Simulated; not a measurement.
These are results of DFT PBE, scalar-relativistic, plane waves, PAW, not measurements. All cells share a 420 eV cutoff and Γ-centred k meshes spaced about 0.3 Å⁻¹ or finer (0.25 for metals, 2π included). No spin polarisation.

Relaxed forms of Sc2GaN3:

Cell 1.

```
CELL_PARAMETERS angstrom
3.21344 0.00000 0.00000
-1.60672 2.78292 0.00000
0.00000 0.00000 8.09727
ATOMIC_POSITIONS crystal
Sc 0.00000 0.00000 0.16110
Sc 0.33333 0.66667 0.48710
Ga 0.00000 0.00000 0.83354
N 0.33333 0.66667 0.95260
N 0.00000 0.00000 0.60460
N 0.66667 0.33333 0.29106
```

Cell 2.

```
CELL_PARAMETERS angstrom
-1.57776 1.57776 6.63602
1.57776 -1.57776 6.63602
1.57776 1.57776 -6.63602
ATOMIC_POSITIONS crystal
Sc 0.66305 0.66305 0.00000
Sc 0.33694 0.33694 0.00000
Ga 0.00000 0.00000 0.00000
N 0.16406 0.16406 0.00000
N 0.83594 0.83594 0.00000
N 0.50000 0.50000 0.00000
```

Cell 3.

```
CELL_PARAMETERS angstrom
5.40122 -3.11449 0.00000
5.40122 3.11449 0.00000
0.00000 0.00000 4.58715
ATOMIC_POSITIONS crystal
Sc 0.16359 0.51143 0.94529
Sc 0.83642 0.48857 0.44529
Sc 0.51143 0.16359 0.44529
Sc 0.48857 0.83642 0.94529
Ga 0.16555 0.83445 0.46816
Ga 0.83445 0.16555 0.96816
N 0.49032 0.83098 0.43395
N 0.16902 0.50968 0.43395
N 0.85450 0.14550 0.41436
N 0.83098 0.49032 0.93395
N 0.50968 0.16902 0.93395
N 0.14550 0.85450 0.91436
```

**Question.** Order them by Kohn–Sham gap, widest first, and say which is lowest in energy.

**Answer.** Gaps on the mesh: 2.04 eV for cell 1, 1.08 eV for cell 3, 0.48 eV for cell 2. Lowest in energy is cell 3; cell 2 lies 25 meV/atom higher and cell 1 lies 36 meV/atom higher. The widest gap doesn't belong to the lowest form. Counting N atoms around Ga and Sc (those within 1.25 times the shortest such distance or 1.15 times the sum of covalent radii, 1.27 where that leaves under three; a plus sign parts nearer from farther groups): cell 1 (P3m1, 12.1 Å³/atom) has Sc 3+3, Ga 1+3; cell 2 (I4/mmm, 11.0 Å³/atom) has Sc 6, Ga 6; cell 3 (Cmc2_1, 12.9 Å³/atom) has Sc 5, Ga 4.

Gaps are read on each cell's k mesh and can be smaller between its points; Kohn–Sham gaps at this level usually fall short of measured ones. With atoms moved at random, cell 2 and cell 3 came back. Cell 1 had no clear such test and can be a saddle point. Some types were kept out of the candidates beforehand, so the set may lack a known form.

Wall time of the runs, where recorded: PBE cell relaxation (3 runs, 6 to 12 atoms), 77 s to 17 min each on one thread; PBE phonon run, 33 min on 3 threads. They ran on Arm Neoverse V1. Launch command of the longest: `dft run input.yaml --threads 3 --pin off --max-ram 7680MiB --backend cpu --events-out ev --progress --plain --runs-dir out`. This isn't a like-for-like benchmark. The hosts were shared, so the times are rough. The program was a development build.
